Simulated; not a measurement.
Trial structure of ScAl, not yet relaxed:

```cif
data_structure
_symmetry_space_group_name_H-M 'P6_3/mmc'
_symmetry_Int_Tables_number 194
_cell_length_a 3.7113
_cell_length_b 3.7113
_cell_length_c 5.0900
_cell_angle_alpha 90.000
_cell_angle_beta 90.000
_cell_angle_gamma 120.000
_cell_volume 60.72
loop_
_atom_site_label
_atom_site_type_symbol
_atom_site_symmetry_multiplicity
_atom_site_Wyckoff_symbol
_atom_site_fract_x
_atom_site_fract_y
_atom_site_fract_z
_atom_site_occupancy
Sc1 Sc 2 a 0.00000 0.00000 0.00000 1
Al1 Al 2 c 0.33333 0.66667 0.25000 1
```

Computed with DFT PBE, scalar-relativistic, plane waves, PAW. Settings: cutoff 420 eV, Γ-centred mesh 6×6×4 on the computed 4-atom cell, Gaussian smearing of 0.10 eV; no spin polarisation.

The zero of energy is the elements' standard structures at the same level; no fitted shifts are applied.

Question: How far from equilibrium is it?

Answer: The pressure is 52.5 GPa (the mean over three directions, positive in compression), the largest force is 0.00 eV/Å (symmetry fixes the atoms), and the energy is +1.45 eV/atom against the elements. The shortest distance is 2.49 Å.

Question: Is it a good guess?

Answer: A poor one: relaxing gains about 1.6 eV/atom (the start's value is from the coarse mesh, so the gain is rough) in 31 ionic steps and ends at −0.19 eV/atom on the finer mesh. The symmetry stays P6_3/mmc (No. 194). The volume per atom grows by 38.7 %, from 15.2 to 21.1 Å³. The shortest distance goes from 2.49 Å (Sc–Al) to 2.99 Å (Sc–Al). The ratio c/a of the conventional cell changes by a factor of 2.12. Conventional cell: a = 3.219 Å, c = 9.382 Å. Around Sc lie 6 Al at 2.99 Å and 6 Sc at 3.22 Å; Al has 6 Sc at 2.99 Å and 6 Al at 3.22 Å.

The last run used an 18×18×6 mesh (in the run's order of axes) for its 4-atom cell and Gaussian smearing of 0.10 eV. The relaxation can't lower the symmetry of the start, and the grade says only how near the guess is to its own end. A structure relaxed within its symmetry needn't be a true minimum. Another cell of ScAl relaxed alike, in P6_3/mmc, lies 38 meV/atom lower, so this cell isn't the stable form at this level.

Wall-clock times with 4 atoms in the input, where recorded: PBE single point (2 runs), 2.5 to 9.2 s each; PBE cell relaxation (3 runs), 82 to 91 s each. They ran on one thread of Intel Xeon Platinum 8259CL (Skylake/Cascade Lake). Launch command: `dft run input.yaml --threads 1 --pin off --max-ram 2560MiB --backend cpu --events-out ev --progress --plain --runs-dir out`. Each time covers all that its run computed. The hosts were shared, and the program was a development build.
